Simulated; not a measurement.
**SnF₂: from a guess to a relaxed structure**

The calculation used DFT PBE+D3(BJ), scalar-relativistic, plane waves, PAW. Cutoff 420 eV, Gaussian smearing, Γ-centred meshes. Cell and atoms relax first on a coarse mesh and then on a finer one. In between, the cell is made exact in the group found at 0.06 Å. In metals the finer mesh still leaves noise of several meV/atom or more. The steps can't lower the symmetry of their start. No spin polarisation.

The guess for SnF₂ was made by a generator: sheets of the CuF2 type stacked in turn (P6_3/mmc, No. 194) (elements of the layers in order: SnF2 (CuF2 type), SnF2 (CuF2 type)). A sheet's type names the database crystal that the layer was cut from.

```cif
data_structure
_symmetry_space_group_name_H-M 'P 1'
_symmetry_Int_Tables_number 1
_cell_length_a 2.9562
_cell_length_b 2.9562
_cell_length_c 12.6162
_cell_angle_alpha 90.000
_cell_angle_beta 90.000
_cell_angle_gamma 120.000
_cell_volume 95.48
loop_
_atom_site_label
_atom_site_type_symbol
_atom_site_fract_x
_atom_site_fract_y
_atom_site_fract_z
_atom_site_occupancy
Sn1 Sn 0.33333 0.66667 0.75000 1
Sn2 Sn 0.66667 0.33333 0.25000 1
F1 F 0.33333 0.66667 0.59987 1
F2 F 0.33333 0.66667 0.90013 1
F3 F 0.66667 0.33333 0.09987 1
F4 F 0.66667 0.33333 0.40013 1
```

The zero of energy is the elements' standard structures at the same level (F₂ as a molecule); no fitted shifts are applied. The references include grey tin.

Task: Describe the relaxed structure.

Result: The symmetry stays P6_3/mmc (No. 194). The volume per atom grows by 18.6 %, from 15.9 to 18.9 Å³. The shortest distance goes from 1.89 Å (Sn–F) to 1.95 Å (Sn–F). The energy falls by about 0.12 eV/atom (the start's value is from the coarse mesh). Conventional cell: a = 3.225 Å, c = 12.573 Å. Sn is surrounded by 2 F at 1.95 Å; F is surrounded by 1 Sn at 1.95 Å.

Space group P6_3/mmc (No. 194). a = 3.225 Å, b = 3.225 Å, c = 12.573 Å, α = 90.00°, β = 90.00°, γ = 120.00°
```tsv
atom	site	symmetry	x	y	z
Sn	2d	-6m2	0.3333	0.6667	0.7500
F	4f	3m.	0.3333	0.6667	0.5952
```

Task: Give its energy and gap.

Result: The energy over the elements is −1.41 eV/atom and the gap on the 12×12×4 mesh of the 6-atom cell is 0 eV (the bands overlap slightly).

Whether it is stable depends on the other phases of the system, which aren't compared here.

The last run used Gaussian smearing of 0.10 eV. The zero gap may come from the functional, which often closes small gaps. Symmetry constrained the relaxation, so the result can be a saddle point. In all, the 3 runs took 59 s on 1 thread of Intel(R) Xeon(R) Platinum 8488C (Sapphire Rapids), on a shared host.
